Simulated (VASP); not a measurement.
# Os (P6/mmm) in VASP: notebook, part 2 of 2

VASP 6.6.1. Earlier steps stand in the parts before.

**3. Single point, PBEsol**

This run uses another cell than the first one, of 12.56 Å³/atom, 0.880 times its volume.

File INCAR:

```
PREC     = Accurate       # precision mode
ENCUT    = 520            # plane-wave cutoff, eV
EDIFF    = 1E-6           # SCF threshold, eV
ISMEAR   = -1             # smearing method
SIGMA    = 0.1            # smearing width, eV
LREAL    = False          # projectors in reciprocal space
LASPH    = True           # aspherical terms in the spheres
NELM     = 80             # most SCF steps
ALGO     = Normal         # electronic algorithm
ISIF     = 2              # what is computed and relaxed
LWAVE    = False          # write WAVECAR
LCHARG   = False          # write CHGCAR
GGA      = PS             # functional
NBANDS   = 19             # bands
```

File KPOINTS:

```
Automatic mesh
0
Gamma
  10 10 13
```

File POSCAR:

```
Os
1.0
    4.1065924369      0.0000000000      0.0000000000
   -2.0532962184      3.5564133733      0.0000000000
    0.0000000000      0.0000000000      2.5807662501
Os
3
Direct
    0.0000000000      0.0000000000      1.0000000000
    0.3333333333      0.6666666667      0.5000000000
    0.6666666667      0.3333333333      0.5000000000
```

Potentials or basis: VASP PAW PBE potentials, release 64 (Os).

The run is started by

```bash
$ cat potpaw_PBE.64/Os/POTCAR > POTCAR
$ mpirun -np 1 vasp_std > vasp.out
```

OUTCAR:

```text
PREC = Accurate
   ENCUT = 520
   EDIFF = 1E-6
   ISMEAR = -1
   LREAL = False
   LASPH = True
   NELM = 80
   ISIF = 2
   GGA = PS

 ion  position               nearest neighbor table
   1  0.000  0.000  0.000-   2 2.70   3 2.70   2 2.70   3 2.70   2 2.70   2 2.70   3 2.70   3 2.70
                             3 2.70   3 2.70   2 2.70   2 2.70
   2  0.333  0.667  0.500-   3 2.37   3 2.37   3 2.37   1 2.70   1 2.70   1 2.70   1 2.70   1 2.70
                             1 2.70
   3  0.667  0.333  0.500-   2 2.37   2 2.37   2 2.37   1 2.70   1 2.70   1 2.70   1 2.70   1 2.70
                             1 2.70

[... 727 lines left out ...]
  Direction    XX          YY          ZZ          XY          YZ          ZX
  --------------------------------------------------------------------------------------
  -------------------------------------------------------------------------------------
  Total       17.6402081     17.6402081     15.7387750      0.0000000     -0.0000000      0.0000000
  in kB      749.8454794    749.8454794    669.0198450      0.0000000     -0.0000000      0.0000000
  external PRESSURE =     722.9036013 kB  Pullay stress =       0.0000000 kB

 VOLUME and BASIS-vectors are now :
 -----------------------------------------------------------------------------
  energy-cutoff  :      520.00
  volume of cell :       37.69
      direct lattice vectors                 reciprocal lattice vectors
     4.106592437  0.000000000  0.000000000     0.243510895  0.140591081  0.000000000
    -2.053296218  3.556413373  0.000000000     0.000000000  0.281182162  0.000000000
     0.000000000  0.000000000  2.580766250     0.000000000  0.000000000  0.387481819

 POSITION                                       TOTAL-FORCE (eV/Angst)
 -----------------------------------------------------------------------------------
      0.00000      0.00000      0.00000         0.000000      0.000000      0.000000
     -0.00000      2.37094      1.29038        -0.000000      0.000000      0.000000
      2.05330      1.18547      1.29038         0.000000      0.000000      0.000000
 -----------------------------------------------------------------------------------
    total drift:                               -0.000000      0.000000      0.000000

  FREE ENERGIE OF THE ION-ELECTRON SYSTEM (eV)
  ---------------------------------------------------
  free  energy   TOTEN  =       -34.6257013042 eV

  energy  without entropy=      -34.5680341294  energy(sigma->0) =      -34.59686772
```

stdout:

```text
POSCAR found type information on POSCAR Os
 POSCAR found :  1 types and       3 ions
 scaLAPACK will be used
 -----------------------------------------------------------------------------
|                                                                             |
|                                                                             |
|     You enforced a specific xc type in the INCAR file but a different       |
|     I HOPE YOU KNOW WHAT YOU ARE DOING!                                     |
|                                                                             |
 -----------------------------------------------------------------------------

 LDA part: xc-table for (Slater+PW92), standard interpolation
 POSCAR, INCAR and KPOINTS ok, starting setup
 FFT: planning ... GRIDC
 FFT: planning ... GRID_SOFT
 FFT: planning ... GRID
 WAVECAR not read
 entering main loop
```

Run time: 30 s. Hardware: 1 thread of Intel Xeon Platinum 8559C (Emerald Rapids), shared host; peak memory 0.19 GiB.

What came out:

```yaml
Free_energy: -34.6257 eV
Pressure: 72.3 GPa
Band_gap_on_the_k_mesh: none (metal or under the smearing width)
```

Caveat: the pressure on the cell as given is tens of GPa; the PAW data sets were made with another functional, which shifts forces and pressure a little. Spin-orbit coupling is left out, which matters for the levels of Os.

**4. Single point, PBEsol**

This run uses another cell than the first one, of 13.13 Å³/atom, 0.920 times its volume.

File INCAR:

```
SYSTEM = Os
PREC     = Accurate       ! precision mode
ENCUT    = 520            ! plane-wave cutoff, eV
EDIFF    = 1E-6           ! SCF threshold, eV
ISMEAR   = -1             ! smearing method
SIGMA    = 0.1            ! smearing width, eV
LREAL    = .FALSE.        ! projectors in reciprocal space
LASPH    = .TRUE.         ! aspherical terms in the spheres
NELM     = 100            ! most SCF steps
ALGO     = Normal         ! electronic algorithm
ISIF     = 2              ! what is computed and relaxed
LWAVE    = .FALSE.        ! write WAVECAR
LCHARG   = .FALSE.        ! write CHGCAR
GGA      = PS             ! functional
NBANDS   = 19             ! bands
```

File KPOINTS:

```
Automatic mesh
0
G
  10 10 13
  0 0 0
```

File POSCAR:

```
Os
1.0
    4.1678938990      0.0000000000      0.0000000000
   -2.0839469495      3.6095019968      0.0000000000
    0.0000000000      0.0000000000      2.6192908290
Os
3
Direct
    0.0000000000      0.0000000000      1.0000000000
    0.3333333333      0.6666666667      0.5000000000
    0.6666666667      0.3333333333      0.5000000000
```

The run is started by

```bash
$ cat potpaw_PBE.64/Os/POTCAR > POTCAR
$ mpirun -np 1 vasp_std > vasp.out
```

It took 30 s on 1 thread of Intel Xeon Platinum 8559C (Emerald Rapids), shared host; peak memory 0.19 GiB.

Results (log left out):

* Free energy: -35.2347 eV
* Pressure: 42.6 GPa
* Band gap on the k mesh: none (metal or under the smearing width)

Stress tensor (GPa, compression positive):
```
44.02  0.00  0.00
 0.00 44.02  0.00
 0.00  0.00 39.65
```

Levels at points of the mesh, in eV from the Fermi level:
```csv
k point,band 8,band 9,band 10,band 11,band 12,band 13,band 14,band 15,band 16,band 17
"(0.00, 0.00, 0.00)",-3.78,-2.76,-2.76,-1.82,-1.82,-1.76,-1.76,2.84,2.84,7.98
"(0.50, 0.00, 0.00)",-3.59,-3.46,-1.48,-1.46,0.05,0.42,1.44,1.47,1.55,1.76
```

Caveat: the pressure on the cell as given is tens of GPa; the PAW data sets were made with another functional, which shifts forces and pressure a little.

**5. Single point, PBEsol**

This run uses another cell than the first one, of 15.99 Å³/atom, 1.120 times its volume.

File INCAR:

```
PREC = Accurate
ENCUT = 520
EDIFF = 1E-6
ISMEAR = -1
SIGMA = 0.1
LREAL = False
LASPH = True
NELM = 60
ALGO = Normal
ISIF = 2
LWAVE = False
LCHARG = False
GGA = PS
NBANDS = 19
```

File KPOINTS:

```
regular mesh
0
Gamma
  10 10 13
```

File POSCAR:

```
Os
1.0
    4.4503419953      0.0000000000      0.0000000000
   -2.2251709977      3.8541092235      0.0000000000
    0.0000000000      0.0000000000      2.7967938381
Os
3
Direct
    0.0000000000      0.0000000000      1.0000000000
    0.3333333333      0.6666666667      0.5000000000
    0.6666666667      0.3333333333      0.5000000000
```

The run is started by

```bash
$ cat potpaw_PBE.64/Os/POTCAR > POTCAR
$ mpirun -np 1 vasp_std > vasp.out
```

Wall time 58 s (1 thread of Intel Xeon Platinum 8559C (Emerald Rapids), shared host); peak memory 0.22 GiB.

It converged, with:

| Item | Value |
| --- | --- |
| Free energy | -35.0355 eV |
| Pressure | -35.3 GPa |
| Band gap on the k mesh | none (metal or under the smearing width) |

Stress tensor (GPa, compression positive):
```
-37.20   0.00   0.00
  0.00 -37.20   0.00
  0.00   0.00 -31.45
```

Levels at points of the mesh, in eV from the Fermi level:
| k point | band 8 | band 9 | band 10 | band 11 | band 12 | band 13 | band 14 | band 15 | band 16 | band 17 |
| --- | --- | --- | --- | --- | --- | --- | --- | --- | --- | --- |
| (0.00, 0.00, 0.00) | -2.87 | -2.07 | -2.07 | -1.33 | -1.33 | -1.26 | -1.26 | 1.99 | 1.99 | 6.20 |
| (0.50, 0.00, 0.00) | -2.74 | -2.55 | -1.09 | -1.06 | 0.10 | 0.26 | 1.02 | 1.03 | 1.10 | 1.36 |

Caveat: the pressure on the cell as given is tens of GPa; the PAW data sets were made with another functional, which shifts forces and pressure a little. The run has no spin-orbit coupling, so splittings on Os are missing.

**6. The runs side by side**

```tsv
cell	k mesh	gap on the mesh (eV)	pressure (GPa)
P6/mmm, 14.28 Å³/atom	11 × 11 × 15	none	0.4
P6/mmm, 12.56 Å³/atom	10 × 10 × 13	none	72.3
P6/mmm, 13.13 Å³/atom	10 × 10 × 13	none	42.6
P6/mmm, 15.99 Å³/atom	10 × 10 × 13	none	-35.3
```

Alike in all rows: task single point; level PBEsol; potentials or basis VASP PAW PBE potentials, release 64 (Os); no spin polarisation; cutoff (eV) 520; smearing fermi-dirac 0.1 eV.

Every run on the cell as given and a fine mesh finds a metal.

Caveats: the PAW data sets were made with another functional, which shifts forces and pressure a little; the pressure on the cell as given is tens of GPa (some runs).

Absolute energies hang on the potentials; compare differences alone.
